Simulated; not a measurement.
input.yaml

```yaml
crystal:
  lattice:
    - [2.7712798726, 0.0, 0.0]
    - [0.0, 2.7712798726, 0.0]
    - [0.0, 0.0, 2.7712798726]
  atoms:
    - { symbol: Al, position: [0.0, 0.0, 0.0] }
hamiltonian:
  xc: revpbe
  pseudopotentials:
    kind: paw
    paw:
      Al: "pseudopotentials/Al.paw"
basis:
  ecutwfc: 420
  fft_grid_basis: typed
kpoints:
  mp_grid: { grid: [13, 13, 13], shift: [0, 0, 0] }
magnetization:
  spin_polarized: false
scf:
  occupations: { method: fermi_dirac, width: 0.1 }
  lower_state_search: "off"
output:
  stress: true
  write_density: true
  write_potential: true
  elf: true
  volumetric_format: npy
```

Output

```
Engine: dft, aarch64-unknown-linux-gnu
Pseudopotentials: kind: paw
Pseudopotential: Al, paw, valence charge 3, recommended cutoff 420 eV (normal) 
Functional definition: revPBE
  parameter kappa = 1.245
  parameter beta = 0.06672455060314922
  exchange = pbe_x(kappa = kappa, mu = beta*pi^2/3)
  correlation = pbe_c(beta = beta)
Crystal: 1 atoms, lattice volume = 21.283 Å³
Basis set: ecut = 420 eV, 437 PW (Γ)
Bands: 6, of which v1, the nominal top of the filled ones, is band 2 counted from 1 (1 counted from 0)
Symmetry: 48 space group operations
Space group: Pm-3m (ITA 221), of the structure as read, at distance tolerance 2.8e-5 Å
k-points: 84 of 2197
Non-local potential: Al, projectors of the file, l = 0: 2, l = 1: 2, l = 2: 1
PAW form: soft (Blöchl's): semilocal exchange-correlation on the pseudo side does not see the compensation charge
PAW frozen core: Al, regenerated for the run's functional, and the local potential with it (the file was generated under x = pbe(κ = 0.804, μ = 0.2195149727645171), c = pbe(β = 0.06672455060314922))
PAW one-centre angular grid: Al, 110 points (default); XC on 64 Gauss nodes
Initial density: superposition of atomic densities (neutral atoms: chi_scale 0, normalization atom), corrected by the library's trained network
Initial wavefunctions: pseudopotential atomic-orbital guess
Functional: x = revpbe(κ = 1.245, μ = 0.2195149727645171), c = pbe(β = 0.06672455060314922)
SCF iter   1: F=—  HF=-539.250412 eV  |F-HF|=—  |Δ(HF+E_count)|=         —  Δρ=3.04e-3  dr2=3.05e-3  ethr=1.77e-3  ⟨swp⟩=4.8  Hψ=4462  notcnv=0
SCF iter   2: F=—  HF=-539.249680 eV  |F-HF|=—  |Δ(HF+E_count)|=   7.32e-4  Δρ=1.39e-3  dr2=6.30e-4  ethr=1.02e-4  ⟨swp⟩=1.0  Hψ=1176  notcnv=0
SCF iter   3: F=—  HF=-539.249519 eV  |F-HF|=—  |Δ(HF+E_count)|=   1.61e-4  Δρ=4.47e-5  dr2=5.22e-7  ethr=2.10e-5  ⟨swp⟩=1.9  Hψ=619  notcnv=0
SCF iter   4: F=—  HF=-539.249519 eV  |F-HF|=—  |Δ(HF+E_count)|=   4.69e-8  Δρ=7.91e-6  dr2=1.08e-8  ethr=1.74e-8  ⟨swp⟩=2.1  Hψ=650  notcnv=0
iter 5 did not close the SCF: its close was put off for the readings that it lacked (scf_convergence_deferred on its scf_iter line)
SCF iter   5: F=-539.249519 eV  HF=-539.249519 eV  |F-HF|=9.03e-11  |Δ(HF+E_count)|=   1.62e-8  Δρ=5.71e-7  dr2=5.57e-11  ethr=3.60e-10  ⟨swp⟩=2.3  Hψ=642  notcnv=0
SCF iter   6: F=-539.249519 eV  HF=-539.249519 eV  |F-HF|=4.55e-13  |Δ(HF+E_count)|=  9.50e-11  Δρ=2.10e-8  dr2=6.86e-14  ethr=1.86e-12  ⟨swp⟩=3.3  Hψ=1776  notcnv=0
SCF 1 converged in 6 iterations: F = -539.249519 eV  dr2 = 6.86e-14
SCF converged after 6 iterations
Free energy (F): -539.249519 eV
Harris-Foulkes:  -539.249519 eV  (|F-HF|=4.55e-13)
Internal energy: -539.229672 eV  (E = F + TS)
E sigma→0 (E₀):  -539.239595 eV
Entropy (-TS):   -0.019847 eV (-19.847 meV/atom)
Fermi energy:    5.206420 eV
--- Per-component energies (eV) ---
  E_band       = 4.813274
  E_kinetic    = 20.260047
  E_local      = 3.699127  (includes V_loc(G=0)·N_el)
  E_nonlocal   = 10.471576
  E_hartree    = 0.472987
  E_xc         = -38.512783
  E_vxc        = -27.129863  (∫ρ·V_xc dr)
  E_paw        = -469.264227  (= ΣΔE_a)
  E_vpaw       = -3.433586  (= ΣTr[D̂ρ^β])
  E_aug_tail   = -0.000001  (compensation charges beyond the density's cutoff)
  E_ewald      = -66.342036
  E_core_change = -0.014361  (= ΣΔE_core)
  E_smearing   = -0.019847  (= −TS)
  E_closure    = 0.000000  (closes the sum)
  Σ components = -539.249519   (vs F -539.249519, Δ=0.00e0)
--- Stress (GPa, compression-positive) ---
       -2.014153       0.000000       0.000000
        0.000000      -2.014153       0.000000
        0.000000      -0.000000      -2.014153
  P = ⅓ Tr σ = -2.0142 GPa (-20.142 kbar)
--- Band table (eV; the first three rows and the last of 84) ---
  k-point 0: bands = ["-4.0245", "13.0222", "13.0222", "13.9767", "13.9767", "13.9767"]
  k-point 1: bands = ["-3.9120", "11.2251", "13.1164", "14.0718", "14.0718", "15.5430"]
  k-point 2: bands = ["-3.5754", "9.0236", "13.3937", "14.3563", "14.3563", "17.0115"]
  k-point 83: bands = ["7.1281", "7.8470", "7.8470", "10.7888", "10.9759", "10.9759"]
```

Cost: the revPBE equation of state behind this took 0.73 s on 2 threads of Arm Neoverse V1. The host was shared, and the program was a development build.
